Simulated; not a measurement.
# ZnF2: a single-point run

The task is a single-point run on ZnF2. The structure is shown as the input types it. The cell is built on a prototype (fluorite) and needn't be the phase found in nature.

Program: an electronic-structure code. Level of theory: density functional or hybrid calculation with the settings of its input, plane waves (as first typed). These are calculated values, not measurements.

3 further runs of the same task are left out: 3 that didn't finish.

**1. The system as given**

The structure is cubic, space group Fm-3m (No. 225). Conventional cell: a = 4.985 Å, b = 4.985 Å, c = 4.985 Å, α = 90.00°, β = 90.00°, γ = 90.00°. Zn (site symmetry m-3m) is surrounded by 8 F at 2.16 Å. F (site symmetry -43m) has 4 Zn at 2.16 Å as nearest neighbours.

Coordinates:

```cif
data_structure
_symmetry_space_group_name_H-M 'Fm-3m'
_symmetry_Int_Tables_number 225
_cell_length_a 4.9853
_cell_length_b 4.9853
_cell_length_c 4.9853
_cell_angle_alpha 90.000
_cell_angle_beta 90.000
_cell_angle_gamma 90.000
_cell_volume 123.90
loop_
_atom_site_label
_atom_site_type_symbol
_atom_site_symmetry_multiplicity
_atom_site_Wyckoff_symbol
_atom_site_fract_x
_atom_site_fract_y
_atom_site_fract_z
_atom_site_occupancy
Zn1 Zn 4 a 0.00000 0.00000 0.00000 1
F1 F 8 c 0.25000 0.75000 0.75000 1
```

**2. The calculation**

input.yaml reads:

```yaml
crystal:
  lattice:
    - [0.0, 2.4926535286, 2.4926535286]
    - [2.4926535286, 0.0, 2.4926535286]
    - [2.4926535286, 2.4926535286, 0.0]
  atoms:
    - { symbol: Zn, position: [0.0, 0.0, 0.0] }
    - { symbol: F, position: [0.25, 0.25, 0.25] }
    - { symbol: F, position: [0.75, 0.75, 0.75] }
kpoints:
  mp_grid: { grid: [4, 4, 4] }
hamiltonian:
  xc: hse06
scf:
  occupations: { method: fixed }
  n_extra_bands: 4
  max_iter: 85
output:
  forces: true
  stress: true
  eigenvalues: true
basis:
  ecutwfc: 160
```

On the command line:

```sh
> dft run input.yaml --threads 4 --pin off --max-ram 3686MiB --backend cpu --events-out ev --progress --plain --runs-dir out
```

Q: Will this input give a usable result? If not, why, and what should change?

The program finished normally, with warnings (cutoff below recommended, metallic iterate, stress exchange threshold loose). Its log warns: «basis.ecutwfc = 160 eV is below the records' recommended 420 eV ...»

In the input, basis.ecutwfc is 160. With so few plane waves the basis is incomplete by a wide margin. The potentials' recommended cutoff is 420 eV.

The test: delete basis.ecutwfc (the default then holds).

Timing: of two timed runs behind this (inputs of 3 atoms), the shorter needed 3.7 s of wall time and the longer 6.5 s, on 4 threads of Intel Xeon Platinum 8259CL (Skylake/Cascade Lake). Of these: HSE06 single point, 6.5 s. The hosts were shared, so the times are rough. The program was a development build.
